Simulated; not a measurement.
Input

```yaml
crystal:
  lattice:
    - [-2.2646760641, 2.2646760641, 2.2646760641]
    - [2.2646760641, -2.2646760641, 2.2646760641]
    - [2.2646760641, 2.2646760641, -2.2646760641]
  atoms:
    - { symbol: Eu, position: [0.0, 0.0, 0.0], spin: 7.102, spin_axis: [0, 0, 1] }
hamiltonian:
  xc: rpbe
  pseudopotentials:
    kind: paw_fr
    paw:
      Eu: "pseudopotentials/Eu.paw"
basis:
  ecutwfc: 420
  fft_grid_basis: typed
kpoints:
  mp_grid: { grid: [10, 10, 10], shift: [0, 0, 0] }
magnetization:
  noncollinear: true
  spin_orbit: true
scf:
  occupations: { method: fermi_dirac, width: 0.05 }
```

Output

```
band count auto-derived: 32, from the close of a first SCF at 26 (N_el = 17.0; filled up to band 17; 26 by the electrons, moments and atoms)
Engine: dft, aarch64-unknown-linux-gnu
Pseudopotentials: kind: paw_fr
Pseudopotential: Eu, paw_fr, valence charge 17, recommended cutoff 420 eV (normal) 
Functional definition: RPBE
  parameter kappa = 0.804
  parameter beta = 0.06672455060314922
  exchange = rpbe_x(kappa = kappa, mu = beta*pi^2/3)
  correlation = pbe_c(beta = beta)
Crystal: 1 atoms, lattice volume = 46.460 Å³
Basis set: ecut = 420 eV, 935 PW (Γ)
Bands: 26, of which v1, the nominal top of the filled ones, is band 17 counted from 1 (16 counted from 0)
Symmetry: 8 space group operations + 8 with time reversal
Magnetic group: BNS 139.537 (UNI 1197), of the structure as read, at distance tolerance 3.6e-5 Å
k-points: 102 of 1000 (time reversal used)
Projection manifold: j_resolved (fully-relativistic pseudo-atomic orbitals)
Non-local potential: Eu, projectors of the file, l = 0: 3, l = 1: 4, l = 2: 4, l = 3: 6
PAW form: soft (Blöchl's): semilocal exchange-correlation on the pseudo side does not see the compensation charge
PAW frozen core: Eu, regenerated for the run's functional, and the local potential with it (the file was generated under x = pbe(κ = 0.804, μ = 0.2195149727645171), c = pbe(β = 0.06672455060314922))
PAW one-centre angular grid: Eu, 590 points (default); XC on its mesh's 2837 points in the sphere
Initial density: superposition of atomic densities (chi_scale 0.1, normalization cell)
Starting moments: Σ|m| = 7.102 μB on 1 of 1 site
Initial wavefunctions: pseudopotential atomic-orbital guess
Functional: x = rpbe, c = pbe(β = 0.06672455060314922)
SCF iter   1: F=—  HF=-8784.722752 eV  |F-HF|=—  |Δ(HF+E_count)|=         —  Δρ=5.09e-1  dr2=2.69e0  dr2_m=2.76e1  ethr=3.10e-3  |M|=7.97e0 ∫|m|=7.97e0 μB  |m|>n=0.0e0 m-floor=0.0e0 τ_xc=0.0e0  β_m=1.00  ⟨swp⟩=7.0  Hψ=15140  notcnv=0
spin=Noncollinear: Kerker preconditioning applied to the charge; magnetization (m_x, m_y, m_z) channels mix plain (no charge-response kernel on spin).
SCF iter   2: F=—  HF=-8778.445084 eV  |F-HF|=—  |Δ(HF+E_count)|=    6.28e0  Δρ=6.93e-2  dr2=4.20e-1  dr2_m=5.11e-1  ethr=3.10e-3  |M|=7.77e0 ∫|m|=7.77e0 μB  |m|>n=3.0e-3 m-floor=0.0e0 τ_xc=7.3e-20  β_m=1.00  ⟨swp⟩=4.3  Hψ=9358  notcnv=0  defer=1
SCF iter   3: F=—  HF=-8781.091010 eV  |F-HF|=—  |Δ(HF+E_count)|=    2.65e0  Δρ=8.10e-3  dr2=1.81e-2  dr2_m=5.54e-3  ethr=2.47e-3  |M|=7.60e0 ∫|m|=7.60e0 μB  |m|>n=1.4e-3 m-floor=0.0e0 τ_xc=9.6e-20  β_m=0.30  ⟨swp⟩=4.1  Hψ=6615  notcnv=0  defer=179
SCF iter   4: F=—  HF=-8783.604390 eV  |F-HF|=—  |Δ(HF+E_count)|=    2.51e0  Δρ=1.65e-2  dr2=1.25e-1  dr2_m=1.28e-2  ethr=1.07e-4  |M|=7.59e0 ∫|m|=7.59e0 μB  |m|>n=7.6e-4 m-floor=0.0e0 τ_xc=1.1e-19  β_m=1.00  ⟨swp⟩=3.3  Hψ=7150  notcnv=0  defer=182
...
Initial density: handed on by an earlier stage of this run
Starting moments: Σ|m| = 7.102 μB on 1 of 1 site; this step starts from the density that it was given
iter 1 solved again at ethr=1.43e-5 eV; its pass at ethr=3.10e-3 eV (dr2=2.42e-3 eV) is discarded
SCF iter   1: F=—  HF=-8786.571503 eV  |F-HF|=—  |Δ(HF+E_count)|=         —  Δρ=5.20e-6  dr2=1.38e-9  dr2_m=2.88e-9  ethr=1.43e-5  |M|=7.41e0 ∫|m|=7.41e0 μB  |m|>n=0.0e0 m-floor=0.0e0 τ_xc=1.3e-19  β_m=0.30  ⟨swp⟩=2.4  Hψ=24583  notcnv=0
eigensolver tolerance schedule: the retry pair's looser diagonalisation over-reported the residual by 1750213.53 of it (diagonalisation noise at an unbounded share of the residual, at the tolerance the schedule requests for it); recorded, not acted on — ethr = c·dr2/N_el stays at c = 1.0e-1
spin=Noncollinear: Kerker preconditioning applied to the charge; magnetization (m_x, m_y, m_z) channels mix plain (no charge-response kernel on spin).
SCF iter   2: F=—  HF=-8786.571504 eV  |F-HF|=—  |Δ(HF+E_count)|=   1.05e-6  Δρ=4.13e-6  dr2=9.38e-9  dr2_m=9.26e-10  ethr=8.14e-12  |M|=7.41e0 ∫|m|=7.41e0 μB  |m|>n=0.0e0 m-floor=0.0e0 τ_xc=1.3e-19  β_m=0.30  ⟨swp⟩=9.7  Hψ=18997  notcnv=0
SCF iter   3: F=-8786.571504 eV  HF=-8786.571504 eV  |F-HF|=4.86e-10  |Δ(HF+E_count)|=  2.64e-10  Δρ=3.54e-6  dr2=1.17e-9  dr2_m=1.34e-9  ethr=8.14e-12  |M|=7.41e0 ∫|m|=7.41e0 μB  |m|>n=0.0e0 m-floor=0.0e0 τ_xc=1.2e-19  ⟨swp⟩=1.2  Hψ=8549  notcnv=0
SCF 2 converged in 3 iterations: F = -8786.571504 eV  dr2 = 1.17e-9
SCF converged after 22 iterations (19 of them on 26 bands)
Stability not checked: this state was not tested for a lower state beside it, because this non-collinear magnet's GGA is evaluated by the locally collinear projection, under which the energy is not smooth in the magnetisation (locally_collinear_gga; see scf.lower_state_search)
Magnetization: |M| = 7.4112 μB,  M = (-0.0000, -0.0000, +7.4112) μB
Absolute magnetization: 7.4112 μB (∫|m|, with the PAW one-centre terms)
  site 0: m = (-0.0000, -0.0000, +7.0730) μB, |m| = 7.0730 μB  (R = 1.62 Å)
Free energy (F): -8786.571504 eV
Harris-Foulkes:  -8786.571504 eV  (|F-HF|=4.86e-10)
Internal energy: -8786.556375 eV  (E = F + TS)
E sigma→0 (E₀):  -8786.563940 eV
Entropy (-TS):   -0.015129 eV (-15.129 meV/atom)
Fermi energy:    8.249467 eV
--- Per-component energies (eV) ---
  E_band       = -63.571702
  E_kinetic    = 349.596261
  E_local      = -2245.226629  (includes V_loc(G=0)·N_el)
  E_nonlocal   = 474.613194
  E_hartree    = 891.070995
  E_xc         = -176.339381
  E_vxc        = -201.020936  (∫ρ·V_xc dr)
  E_paw        = -6408.308687  (= ΣΔE_a)
  E_vpaw       = -223.674232  (= ΣTr[D̂ρ^β])
  E_aug_tail   = -0.000000  (compensation charges beyond the density's cutoff)
  E_ewald      = -1671.835246
  E_core_change = -0.126884  (= ΣΔE_core)
  E_smearing   = -0.015129  (= −TS)
  E_closure    = -0.000000  (closes the sum)
  Σ components = -8786.571504   (vs F -8786.571504, Δ=0.00e0)
--- Band table (eV; the first three rows and the last of 102) ---
  k-point 0: bands = ["-33.5225", "-30.3490", "-14.3673", "-13.6151", "-11.0064", "-9.8216", "-9.1630", "-8.6686", "3.9562", "4.8548", "7.4235", "7.5188", "7.5880", "7.7689", "7.7864", "7.9155", "7.9887", "9.9464", "9.9842", "10.0424", "10.9598", "11.0266", "11.0676", "11.5209", "11.5374", "12.0282", "12.0909", "12.1388", "12.5131", "12.5998", "12.7050", "12.7272"]
  k-point 1: bands = ["-33.5204", "-30.3462", "-14.3780", "-13.6244", "-11.0252", "-9.8398", "-9.1784", "-8.6925", "4.1623", "5.0693", "7.4240", "7.5191", "7.5852", "7.7653", "7.7793", "7.9056", "7.9856", "9.8393", "9.9031", "10.2174", "10.8008", "10.8685", "11.1810", "11.3539", "11.5343", "11.9723", "12.0656", "12.1773", "12.4642", "12.6079", "12.6357", "12.7324"]
  k-point 2: bands = ["-33.5149", "-30.3389", "-14.4061", "-13.6489", "-11.0732", "-9.8893", "-9.2181", "-8.7511", "4.7401", "5.6656", "7.4244", "7.5209", "7.5796", "7.7571", "7.7640", "7.8920", "7.9788", "9.4917", "9.5160", "10.3240", "10.3982", "10.8642", "11.2011", "11.5624", "11.7074", "11.9739", "12.0162", "12.3165", "12.4487", "12.5975", "12.6281", "12.8446"]
  k-point 101: bands = ["-33.4835", "-30.2971", "-14.5320", "-13.7938", "-11.2687", "-10.1121", "-9.4751", "-8.9984", "7.2386", "7.2422", "7.4258", "7.5074", "7.6459", "7.6692", "7.8528", "7.9113", "7.9878", "8.1841", "8.1858", "11.9420", "11.9520", "11.9592", "12.2070", "12.4490", "12.5886", "12.6434", "12.6546", "12.6718", "12.8927", "13.0026", "13.0661", "13.1504"]
```

With an open f shell the SCF can settle in more than one state.

The run behind this took 54 s of wall time on 4 threads (processor not recorded). The program was a development build.
